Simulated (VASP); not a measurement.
Write the native input for VASP 6.6.1 that does the following.

```yaml
Task: single point
Functional: PBEsol
Potentials_or_basis: VASP PAW PBE potentials, release 64 (Fe)
Cutoff: 520 eV
k_mesh: 6 × 6 × 4
Occupations: gaussian, width 0.1 eV
Spin: no spin polarisation
Dipole_correction: no
Further_INCAR_settings: ALGO = Normal; EDIFF = 1e-06; NBANDS = 24
```

The structure of Fe lies in POSCAR:

```
Fe
1.0
    3.5935354581      0.0000000000      0.0000000000
   -1.7967677291      3.1120929961      0.0000000000
    0.0000000000      0.0000000000      4.8090459567
Fe
4
Direct
    0.3333333333      0.6666666667      0.4640515197
    0.6666666667      0.3333333333      0.9640515197
    0.6666666667      0.3333333333      0.5359484803
    0.3333333333      0.6666666667      0.0359484803
```

The cell was built by a generator and needn't be a form met in nature.

One way to write it, as run:

INCAR

```
SYSTEM = Fe
ALGO     = Normal         ! electronic algorithm
EDIFF    = 1E-6           ! SCF threshold, eV
ENCUT    = 520            ! plane-wave cutoff, eV
GGA      = PS             ! functional
ISIF     = 2              ! what is computed and relaxed
ISMEAR   = 0              ! smearing method
LASPH    = .TRUE.         ! aspherical terms in the spheres
LCHARG   = .FALSE.        ! write CHGCAR
LREAL    = .FALSE.        ! projectors in reciprocal space
LWAVE    = .FALSE.        ! write WAVECAR
NBANDS   = 24             ! bands
NELM     = 100            ! most SCF steps
PREC     = Accurate       ! precision mode
SIGMA    = 0.1            ! smearing width, eV
```

KPOINTS

```
k-points
0
G
  6 6 4
  0 0 0
```

Potentials or basis: VASP PAW PBE potentials, release 64 (Fe).

The run is started by

```sh
$ cat potpaw_PBE.64/Fe/POTCAR > POTCAR
$ mpirun -np 1 vasp_std > vasp.out
```

It gave:

```yaml
Pressure: -1.8 GPa
Largest_force: 0.038 eV/Å
Band_gap_on_the_k_mesh: none (metal or under the smearing width)
```

Caveat: the PAW data sets were made with another functional, which shifts forces and pressure a little; the run has no spin polarisation.

Run time: 19 s on 1 thread of Intel(R) Xeon(R) Platinum 8488C (Sapphire Rapids) (shared host), peak memory 0.17 GiB.
